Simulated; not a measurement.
# YGe2Pd2: relaxing cell and atoms at 20 GPa

Aim: in YGe2Pd2, a structure type of another compound, with these elements put in, relax cell and atoms at 20 GPa, then read levels, charges and fields where it ends.

Program: an electronic-structure code. Level of theory: DFT, PBE, no spin polarisation, plane waves, PAW. These are calculated values, not measurements.

**1. The cell**

Symmetry: I4/mmm, No. 139, tetragonal system. Conventional cell: a = 4.223 Å, b = 4.223 Å, c = 9.735 Å, α = 90.00°, β = 90.00°, γ = 90.00°. Around Y (site symmetry 4/mmm) lie 10 Ge at 3.22 to 3.66 Å and 8 Pd at 3.22 Å. Around Pd (site symmetry -4m2) lie 4 Ge at 2.44 Å. Ge (site symmetry 4mm) has 1 Ge at 2.41 Å and 4 Pd at 2.44 Å as nearest neighbours.

The coordinates stand in the input below.

The first density is read from a saved solution for the starting cell.

**2. The walk to rest**

input.yaml reads:

```yaml
crystal:
  lattice:
    - [0.0, 4.223405, 0.0]
    - [4.223405, 0.0, 0.0]
    - [2.111703, 2.111703, -4.867305]
  atoms:
    - { symbol: "Y", position: [0.0, 0.0, 0.0] }
    - { symbol: Pd, position: [0.75, 0.25, 0.5] }
    - { symbol: Pd, position: [0.25, 0.75, 0.5] }
    - { symbol: Ge, position: [0.376, 0.376, 0.248] }
    - { symbol: Ge, position: [0.624, 0.624, 0.752] }
  symmetry: { tolerance: 0.0003 }
kpoints:
  mp_grid: { grid: [7, 7, 7], shift: [0, 0, 0] }
magnetization:
  spin_polarized: false
scf:
  occupations: { method: fermi_dirac, width: 0.0356 }
  lower_state_search: "off"
hamiltonian:
  pseudopotentials: { kind: paw }
  xc: pbe
basis:
  ecutwfc: 420
  fft_grid_basis: typed
relax:
  max_steps: 40
  cell: { p_target: 20.0 }
output:
  forces: true
  stress: true
  eigenvalues: true
  bader: true
  populations: true
  elf: true
  write_potential: true
  volumetric_format: npy
  dos:
    e_range: [-12, 8]
    de: 0.05
    projected: { site_lists: { Ge: [Ge], Pd: [Pd], "Y": ["Y"] } }
checkpoint:
  read: saved_state
```

Started as:

```bash
dft run input.yaml --threads 2 --pin off --max-ram 3584MiB --backend cpu --events-out ev --progress --plain --runs-dir out
```

Standard output (excerpt; [...] marks lines left out):

```text
Warning: checkpoint.read: basis.xc_grid differs: saved 1, current 2 (points along each axis for each point of the dense box; where the key is left out runs that use forces, runs that use the stress, dielectric runs by a finite field, finite-displacement phonons, runs of [...]
Warning: RAYON_NUM_THREADS=2 ignored (pool sized by the plan → 2); use --threads N
[...]
Pseudopotentials: kind: paw
Pseudopotential: Y, paw, valence charge 11, recommended cutoff 420 eV (normal), Y.paw
Pseudopotential: Pd, paw, valence charge 18, recommended cutoff 420 eV (normal), Pd.paw
Pseudopotential: Ge, paw, valence charge 14, recommended cutoff 420 eV (normal), Ge.paw
Functional definition: PBE
[...]
Crystal: 5 atoms, lattice volume = 86.819 Å³
Basis set: ecut = 420 eV, 1677 PW (Γ), exchange–correlation on 60×60×80 points (8 copies of the dense FFT grid, shifted against one another)
Bands: 45, of which v1, the nominal top of the filled ones, is band 38 counted from 1 (37 counted from 0)
Symmetry: 16 space group operations
Space group: I4/mmm (ITA 139), of the structure as read, at distance tolerance 1.3e-3 Å
k-points: 40 of 343
[...]
SCF iter   1: F=—  HF=-26388.127456 eV  |F-HF|=—  |Δ(HF+E_count)|=         —  Δρ=1.09e-3  dr2=1.61e-3  ethr=1.97e-6  ⟨swp⟩=3.1  Hψ=9689  notcnv=0
[...]
relax step   1: F+E_penalty+E_count = -26388.12731156 eV  Δ(F+E_penalty+E_count) = +0.000e0 eV  max|allowed force component| = 7.927e-1 eV/Å  Δτ_max = 0.0000 Å  P = +10.462 GPa  Ω = 86.819 Å³  (6 SCF iters, dr2 threshold 1.00e-7 eV, accepted)
[...]
relax step   3: F+E_penalty+E_count = -26387.71016625 eV  Δ(F+E_penalty+E_count) = -3.964e-1 eV  max|allowed force component| = 3.742e-1 eV/Å  Δτ_max = 0.0004 Å  P = +20.724 GPa  Ω = 81.445 Å³  energy of the carried Pulay correction = +1.724e-3 eV  (8 SCF iters, dr2 threshold 5.00e-7 eV, accepted)
[...]
relax step   4: F+E_penalty+E_count = -26387.72827029 eV  Δ(F+E_penalty+E_count) = -1.810e-2 eV  max|allowed force component| = 1.080e-1 eV/Å  Δτ_max = 0.0205 Å  P = +20.005 GPa  Ω = 81.515 Å³  energy of the carried Pulay correction = +1.701e-3 eV  (6 SCF iters, dr2 threshold 5.00e-7 eV, accepted)
[...]
SCF iter   1: F=—  HF=-26387.720344 eV  |F-HF|=—  |Δ(HF+E_count)|=         —  Δρ=1.60e-3  dr2=2.97e-3  ethr=4.41e-6  ⟨swp⟩=2.0  Hψ=9103  notcnv=0
[...]
```

**3. More of the same log: semilocal partner**

The log, continued (excerpt; [...] marks lines left out):

```text
SCF iter   2: F=—  HF=-26387.719958 eV  |F-HF|=—  |Δ(HF+E_count)|=   3.86e-4  Δρ=8.04e-4  dr2=6.72e-4  ethr=3.95e-6  ⟨swp⟩=1.1  Hψ=1805  notcnv=0
[...]
relax step   5: F+E_penalty+E_count = -26387.71979908 eV  Δ(F+E_penalty+E_count) = +8.471e-3 eV  max|allowed force component| = 1.948e-2 eV/Å  Δτ_max = 0.0052 Å  P = +20.019 GPa  Ω = 81.419 Å³  energy of the carried Pulay correction = +1.733e-3 eV  (6 SCF iters, dr2 threshold 5.00e-7 eV, accepted)
[...]
relax step   6: F+E_penalty+E_count = -26387.71937043 eV  Δ(F+E_penalty+E_count) = +4.286e-4 eV  max|allowed force component| = 1.126e-4 eV/Å  Δτ_max = 0.0004 Å  P = +20.005 GPa  Ω = 81.416 Å³  energy of the carried Pulay correction = +1.734e-3 eV  (5 SCF iters, dr2 threshold 6.46e-8 eV, accepted)
[...]
    - [2.0116743441853626, 2.0116743441853626, -5.029586466256492]
  atoms:
    - { symbol: Y, position: [-2.673024930655219e-19, -2.673024514460515e-19, 5.346049228402957e-19] }
    - { symbol: Pd, position: [0.75, 0.24999999999999983, 0.5000000000000001] }
    - { symbol: Pd, position: [0.24999999999999983, 0.75, 0.5000000000000001] }
    - { symbol: Ge, position: [0.3855409608062255, 0.3855409608062255, 0.22891807838754888] }
    - { symbol: Ge, position: [0.6144590391937743, 0.6144590391937743, 0.771081921612451] }
--- Löwdin populations: 5 sites ---
  site symbol       q [e]
     0      Y     10.7680
     1     Pd     17.2669
     2     Pd     17.2669
     3     Ge     14.6684
     4     Ge     14.6684
  spilling = 0.004819 (of n_electrons = 75.000000)
--- Bader charges: 5 sites ---
  site symbol  charge [e]  shift [e]
     0      Y      1.6163     0.0000
     1     Pd     -0.6163     0.0012
     2     Pd     -0.6163     0.0012
     3     Ge     -0.1919     0.0012
     4     Ge     -0.1918     0.0012
  estimated error of the sums over rays = 7.6e-4 e
```

Wall time 32 s (2 threads of Intel Xeon 6975P-C (Granite Rapids), shared host); peak memory 0.5 GiB.

The steps of the relaxation:

| step | energy from step 1 (eV/cell) | largest force component (eV/Å) | pressure (GPa) | volume (Å³) |
| --- | --- | --- | --- | --- |
| 1 | 0.0000 | 0.7927 | 10.46 | 86.82 |
| 2 | 0.8135 | 0.3615 | 28.03 | 78.86 |
| 3 | 0.4171 | 0.3742 | 20.72 | 81.45 |
| 4 | 0.3990 | 0.1080 | 20.00 | 81.51 |
| 5 | 0.4075 | 0.0195 | 20.02 | 81.42 |
| 6 | 0.4079 | 0.0001 | 20.00 | 81.42 |
| 7 | 0.4099 | 0.0003 | 20.02 | 81.42 |

Step 1 is the start. Step 7 repeats the geometry before on a plane-wave basis chosen anew for that cell, so the energy can jump there without any move; the table keeps such jumps.

| input's cell | before | after | change |
| --- | --- | --- | --- |
| a (Å) | 4.223 | 4.023 | -4.7 % |
| b (Å) | 4.223 | 4.023 | -4.7 % |
| c (Å) | 5.710 | 5.778 | +1.2 % |
| α (°) | 68.30 | 69.63 | +1.33° |
| β (°) | 68.30 | 69.63 | +1.33° |
| volume (Å³/atom) | 17.36 | 16.28 | -6.2 % |

The largest move, 0.10 Å, apart from the change of the cell, is shared by several atoms, Ge4 among them.

At a target of 20 GPa the walk lowers the enthalpy E + PV, so the energy alone may rise.

**4. States by energy**

Counts of states in windows (eV from the Fermi level; tetrahedra), total and projected:

| from | to | total | Ge s | Ge p | Pd d | Y d |
| --- | --- | --- | --- | --- | --- | --- |
| -7.0 | -6.0 | 0.75 | 0.00 | 0.30 | 0.37 | 0.03 |
| -6.0 | -5.0 | 3.93 | 0.01 | 1.26 | 2.32 | 0.15 |
| -5.0 | -4.0 | 7.15 | 0.08 | 1.18 | 5.45 | 0.30 |
| -4.0 | -3.0 | 6.39 | 0.06 | 0.78 | 5.19 | 0.24 |
| -3.0 | -2.0 | 3.61 | 0.09 | 0.53 | 2.75 | 0.12 |
| -2.0 | -1.0 | 2.30 | 0.10 | 0.81 | 0.84 | 0.41 |
| -1.0 | 0.0 | 2.77 | 0.06 | 0.87 | 0.99 | 0.71 |
| 0.0 | 1.0 | 1.88 | 0.07 | 0.55 | 0.49 | 0.64 |
| 1.0 | 2.0 | 1.14 | 0.03 | 0.29 | 0.17 | 0.56 |
| 2.0 | 3.0 | 2.04 | 0.22 | 0.35 | 0.18 | 1.11 |
| 3.0 | 4.0 | 4.02 | 0.37 | 0.61 | 0.22 | 2.35 |

**5. How the electrons are shared**

Gathered by element (positive charge: electrons given up): Löwdin charges also hold the electrons that the projection spills.

| element | atoms | Bader charge (e) | Bader volume (Å³) | Löwdin charge (e) |
| --- | --- | --- | --- | --- |
| Y | 1 | +1.62 | 15.0 | +0.23 |
| Pd | 2 | -0.62 | 17.3 | +0.73 |
| Ge | 2 | -0.19 | 15.9 | -0.67 |

The Löwdin projection spills 0.5 % of the electrons and depends on the orbitals chosen; where it disagrees with Bader's partition, neither is an observable.

**6. Fields in real space**

Maps in the plane spanned by a and b at height 0.000 along c (axes of the input's cell), one cell: a runs left to right (12 points from zero), b bottom to top (12 points), 90° apart. These are the smooth PAW fields, not the true ones near the nuclei.

Valence density. Ten steps from '0' (0.09 e/Å³) to '9' (3.70 e/Å³), finer at the low end (step k begins (100^(k/10) - 1)/99 of the way up):
```
998410001489
886311111368
543223332234
111234443211
001345554310
001345554310
001345554310
111234443211
543223332234
886311111368
998410001489
998510001589
```

ELF. Values, 12 rows by 12 columns:
```
0.71 0.82 0.83 0.34 0.07 0.14 0.21 0.14 0.07 0.34 0.83 0.82
0.85 0.83 0.59 0.13 0.13 0.28 0.35 0.28 0.13 0.13 0.59 0.83
0.46 0.34 0.13 0.13 0.32 0.46 0.49 0.46 0.32 0.13 0.13 0.34
0.06 0.07 0.13 0.32 0.50 0.57 0.58 0.57 0.50 0.32 0.13 0.07
0.10 0.14 0.28 0.46 0.57 0.59 0.59 0.59 0.57 0.46 0.28 0.14
0.16 0.21 0.35 0.49 0.58 0.59 0.58 0.59 0.58 0.49 0.35 0.21
0.10 0.14 0.28 0.46 0.57 0.59 0.59 0.59 0.57 0.46 0.28 0.14
0.06 0.07 0.13 0.32 0.50 0.57 0.58 0.57 0.50 0.32 0.13 0.07
0.46 0.34 0.13 0.13 0.32 0.46 0.49 0.46 0.32 0.13 0.13 0.34
0.85 0.83 0.59 0.13 0.13 0.28 0.35 0.28 0.13 0.13 0.59 0.83
0.71 0.82 0.83 0.34 0.07 0.14 0.21 0.14 0.07 0.34 0.83 0.82
0.33 0.71 0.85 0.46 0.06 0.10 0.16 0.10 0.06 0.46 0.85 0.71
```

Atoms within 0.2 Å of the plane, in fractions of a and b: Y at (1.00, 1.00).

At the density minimum on some short contacts:

| contact | length (Å) | minimum at (fraction) | density (e/Å³) | ELF |
| --- | --- | --- | --- | --- |
| Ge4–Ge5 | 2.303 | 0.50 | 0.560 | 0.58 |
| Pd2–Ge4 | 2.430 | 0.53 | 0.486 | 0.35 |
| Pd2–Pd3 | 2.845 | 0.50 | 0.287 | 0.22 |

```
fraction  Ge4–Ge5  Pd2–Ge4  Pd2–Pd3
     0.2     6.16     8.59     6.53
     0.3     1.29     3.02     1.43
     0.4    0.642    0.857    0.427
     0.5     0.56    0.498    0.287
     0.6    0.642    0.534    0.427
     0.7     1.29     1.05     1.43
     0.8     6.16     5.03     6.53
```

(Smooth valence density in e/Å³ at fractions of each contact.)

**7. Outcome**

| quantity | value |
| --- | --- |
| moves | 5 |
| largest move | 0.10 Å (Ge) |
| space group (0.01 Å), before / after | I4/mmm / I4/mmm |
| cell | a = 4.023 Å, b = 4.023 Å, c = 5.778 Å, α = 69.63°, β = 69.63°, γ = 90.00° |
| volume | 16.28 Å³/atom (-6.2 %) |
| pressure at the end | 20.02 GPa |
| character | metal |
| density of states, mean within 0.25 eV of the Fermi level | 2.9 per eV per cell |
| Bader charges | Y +1.62, Pd -0.62, Ge -0.19 e |

**Reading.** The volume shrank by 6.2 %, and the largest move of an atom is 0.10 Å apart from the change of the cell. With 16 symmetry operations imposed, the end may be a saddle point towards distortions that break them. The cell is metallic; within 0.25 eV of the Fermi level the density of states averages 2.9 per eV per cell, mostly Pd d (33 %), Y d (29 %) and Ge p (29 %). By Bader's partition Y gives up most (+1.62 e) and Pd takes most (-0.62 e).
